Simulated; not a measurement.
# EuZn (P4/mmm, relaxed from a CsCl start): other levels of theory at one geometry

The task here is to estimate one member of a computed series from the others.

Computed with an electronic-structure code (DFT at several levels, plane waves, PAW, unless a step's input says otherwise).

2 further runs of the same task are left out: 2 that didn't finish.

### The system as given

Symmetry: P4/mmm, No. 123, tetragonal system. Conventional cell: a = 3.750 Å, b = 3.750 Å, c = 3.711 Å, α = 90.00°, β = 90.00°, γ = 90.00°. Eu (site symmetry 4/mmm) has 8 Zn at 3.24 Å and 6 Eu at 3.71 to 3.75 Å as nearest neighbours. Around Zn (site symmetry 4/mmm) lie 8 Eu at 3.24 Å and 6 Zn at 3.71 to 3.75 Å.

Structure file:

```
Eu Zn
1.0
     3.71095    0.00000    0.00000
     0.00000    3.74970    3.74970
     0.00000    0.00000    7.49941
Eu Zn
2 2
Direct
  0.00000 0.00000 0.00000
  0.00000 0.00000 0.50000
  0.50000 0.50000 0.00000
  0.50000 0.50000 0.50000
```

This cell comes from an earlier session at PBE: 26.089 Å³/atom at 0.00 GPa, on a 10×10×5 mesh, a metal on this mesh, moments in the atoms' spheres Eu 6.82, -6.82 μB. The large moments point both ways and cancel.

Levels to run: r²SCAN; PBEsol; LDA. Hardware: 2 threads of an Arm CPU, shared host.

Set-up of the first run:

Input file input.yaml:

```yaml
crystal:
  lattice:
    - [3.710951066, 0.0, 0.0]
    - [0.0, 3.7497038071, 3.7497038071]
    - [0.0, 0.0, 7.4994076142]
  atoms:
    - { symbol: Eu, position: [0.0, 0.0, 0.0], spin: 7.0 }
    - { symbol: Zn, position: [0.5, 0.5, 0.0] }
    - { symbol: Eu, position: [0.0, 0.0, 0.5], spin: -7.0 }
    - { symbol: Zn, position: [0.5, 0.5, 0.5] }
basis:
  ecutwfc: 500
  ecutrho_ratio: 4
kpoints:
  mp_grid: { grid: [10, 10, 5] }
hamiltonian:
  xc: r2scan
scf:
  occupations: { method: gaussian, width: 0.05 }
output:
  forces: true
  stress: true
  eigenvalues: true
  populations: true
  hubbard: { sites: [{ species: Eu, l: f }] }
magnetization:
  spin_polarized: true
```

Among the steps run: r²SCAN; PBEsol; LDA.

One table of the session follows, with a row left open; its other results are not shown here.

| level | pressure (GPa) | largest spin moment (μB) |
| --- | --- | --- |
| PBE | 0.0 | 6.82 |
| LDA | -4.6 | 6.79 |
| PBEsol | ? | ? |
| r²SCAN | -0.5 | 6.90 |

**Question.** Estimate the row for PBEsol.

The run gave: pressure (GPa): -2.6; largest spin moment (μB): 6.81. In the column «pressure (GPa)» it lies between LDA (-4.6) and r²SCAN (-0.5).

The pressure runs from -4.6 GPa (LDA) to 0.0 GPa (PBE); a negative pressure means that level wants a smaller cell, a positive one a larger cell. Total energies of different levels have different zeros and can't be compared.

Limits of these values: Warnings in the runs' records: stability check not made.

Cost: 4 timed runs behind this (inputs of 4 atoms) needed 48 s to 3.7 min of wall time each, on 2 threads (processor not recorded). For example: PBEsol single point, 48 s; LDA single point, 57 s; r2SCAN single point, 2 min. The times give a sense of scale, and aren't a controlled comparison. The program was a development build.
